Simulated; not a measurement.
Space group I-42m (No. 121). a = 5.321 Å, b = 5.321 Å, c = 10.600 Å, α = 90.00°, β = 90.00°, γ = 90.00°
```
atom  site  symmetry       x       y       z
  Be    2b      -42m  0.5000  0.5000  0.0000
  Be    4d      -4.. 0.0000  0.5000  0.2500
  Zn    2a      -42m  0.0000  0.0000  0.0000
  Se    8i       ..m  0.7666  0.7666  0.3684
```

Equation of state of this Be3ZnSe4 structure (not necessarily the ground state), with shape and atoms relaxed at each volume where symmetry leaves them free. These are results of DFT PBE, scalar-relativistic, plane waves, PAW, not measurements.

Settings: cutoff 420 eV, Γ-centred mesh 6×6×6 on the computed 8-atom cell, Gaussian smearing of 0.02 eV; no spin polarisation.

```tsv
V (Å³/atom)	E − E(largest V) (meV/atom)	P (GPa)	gap on mesh (eV)
17.069	4.23	8.02	2.54
17.632	-18.37	4.93	2.61
18.195	-30.92	2.28	2.67
18.757	-34.85	0.01	2.74
19.320	-31.37	-1.94	2.79
19.883	-21.52	-3.62	2.80
20.633	0.00	-5.50	2.60
```

Task: Fit a third-order Birch–Murnaghan equation, E = E0 + (9V0B0/16)·[(x − 1)³B0' + (x − 1)²(6 − 4x)] with x = (V0/V)^(2/3), to E(V).

Result: V0 = 18.76 Å³/atom, B0 = 70 GPa, B0' = 4.0.

The cell was found from a proposed guess, not taken from experiment.

Timing: of two of the runs behind this (PBE cell relaxation; inputs of 8 atoms), the shorter took 9.5 s of wall time and the longer 30 s, on one thread of Intel Xeon 6975P-C (Granite Rapids). The hosts were shared, so the times are rough. The program was a development build.
